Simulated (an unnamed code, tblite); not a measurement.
# Ga₂SbAs with GFN1-xTB from a Python script

These are simulated results from tblite 0.8.0, not measurements. The cell was built from a prototype and was relaxed with r2SCAN in plane waves (unnamed code). It may be hypothetical. All runs are without spin polarisation.

The symmetry is P3m1 (No. 156, trigonal); a = 4.165 Å, c = 6.870 Å in the conventional setting, 25.81 Å³ an atom. Around As lie 4 Ga at 2.46–2.52 Å; around Sb lie 4 Ga at 2.60–2.66 Å; around Ga lie 1 As at 2.46 Å and 3 Sb at 2.60 Å; around Ga lie 3 As at 2.52 Å and 1 Sb at 2.66 Å.

tblite solves periodic systems at the zone centre alone, so the script builds a cluster of 3×3×2 conventional cells (72 atoms), which folds in a coarse mesh of k points.

run.py reads:

```python
import json
from ase import Atoms
from ase.build import make_supercell
from ase.units import Bohr, GPa, Hartree
from tblite.interface import Calculator

atoms = Atoms(['As', 'Sb', 'Ga', 'Ga'],
              cell=[[4.165445, 0.0, -0.0], [-2.082723, 3.607381, 0.0], [-0.0, 0.0, 6.869782]],
              scaled_positions=[[0.666667, 0.333333, -0.000613], [0.333333, 0.666667, 0.498582], [0.666667, 0.333333, 0.640682], [0.333333, 0.666667, 0.111349]],
              pbc=True)
cluster = make_supercell(atoms, [[3, 0, 0], [0, 3, 0], [0, 0, 2]])
calc = Calculator('GFN1-xTB', cluster.numbers, cluster.positions / Bohr, lattice=cluster.cell[:] / Bohr, periodic=cluster.pbc)
calc.set('temperature', 0.02 / Hartree)
calc.set('max-iter', 150)
res = calc.singlepoint()
levels = res.get('orbital-energies') * Hartree
nv = round(res.get('orbital-occupations').sum() / 2)
cells = len(cluster) // len(atoms)
out = {'energy_per_cell': res.get('energy') * Hartree / cells, 'homo': levels[nv - 1], 'lumo': levels[nv],
       'stress': (-res.get('virial') * Hartree / cluster.get_volume() / GPa).tolist(), 'charges': res.get('charges')[:len(atoms)].tolist(), 'electrons': 2 * nv / cells}
json.dump(out, open('results.json', 'w'))
for key, value in out.items():
    print(key, value)
```

Command: `python run.py`.

Output:

```
------------------------------------------------------------
  cycle        total energy    energy error   density error
------------------------------------------------------------
      1     -135.7807821788  -1.3574617E+02   3.9648524E-01
      2     -128.5733940464   7.2073881E+00   4.3173224E-01
      3     -136.9573487043  -8.3839547E+00   2.0506089E-01
      4     -136.8666896424   9.0659062E-02   1.0154355E-01
      5     -137.7973147179  -9.3062508E-01   9.3125916E-03
      6     -137.8007736266  -3.4589087E-03   4.8368747E-03
      7     -137.7750761956   2.5697431E-02   1.3193408E-02
      8     -137.8013938453  -2.6317650E-02   1.5674789E-03
      9     -137.8016499556  -2.5611031E-04   8.7703532E-04
     10     -137.8017350085  -8.5052928E-05   4.8322912E-04
     11     -137.8017619500  -2.6941433E-05   1.1272486E-04
     12     -137.8017618910   5.8932187E-08   9.9508016E-05
     13     -137.8017625985  -7.0748291E-07   1.2489266E-05
------------------------------------------------------------

energy_per_cell -208.3209420503714
homo -6.128364503335393
lumo -6.128358176006195
stress [[5.70802211117323, -2.3156371823890013e-05, -2.667350482579485e-05], [-2.3156371823598698e-05, 5.707994488737512, 1.4883326033088495e-05], [-2.6673504825954995e-05, 1.4883326033150464e-05, 1.7943451682873601]]
charges [-0.009923470779948373, 0.0704800434430129, -0.05384338299973784, -0.006661381094594132]
electrons 16.0
```

The cycle table is in hartree for the whole cluster, and the lines after it are in eV (the energy for one cell). The printed stress is in GPa and positive in compression, and the pressure is its mean diagonal.

GFN1-xTB gives no gap at the points read. On the same cell, plane-wave PBE (unnamed code, 12×12×4 k points and the special points) gives no gap (an overlap of 0.09 eV at the points read) and r2SCAN no gap at the points read; on shared hosts these took about 23 and 59 core-seconds on the 4-atom cell. Spin-orbit coupling, left out in all these runs, can cut or reorder the gap by tenths of an eV, up to about 1 eV with Pb or Bi.

The same script was run on cells scaled at fixed shape and fractional coordinates:

```json
{"volume (Å³/atom)": "22.71", "energy (meV/atom)": "207.1", "pressure (GPa, positive in compression)": "18.86", "gap (eV)": "0.00"}
{"volume (Å³/atom)": "24.26", "energy (meV/atom)": "68.9", "pressure (GPa, positive in compression)": "10.24", "gap (eV)": "0.00"}
{"volume (Å³/atom)": "25.81", "energy (meV/atom)": "0.0", "pressure (GPa, positive in compression)": "4.40", "gap (eV)": "0.00"}
{"volume (Å³/atom)": "27.36", "energy (meV/atom)": "-21.9", "pressure (GPa, positive in compression)": "0.40", "gap (eV)": "0.00"}
{"volume (Å³/atom)": "28.90", "energy (meV/atom)": "-11.4", "pressure (GPa, positive in compression)": "-2.40", "gap (eV)": "0.00"}
```

A Birch-Murnaghan fit puts the minimum at 27.54 Å³/atom, 6.7 % above the given cell, with a bulk modulus of 56.2 GPa at fixed shape.

xTB was fitted mostly to molecules, and a small cluster samples few k points, so gaps, pressures and kinks along a curve can be far from a solid's.

No spin-orbit coupling is included; it can move band edges with weight on the heavy atoms by tenths of an eV.
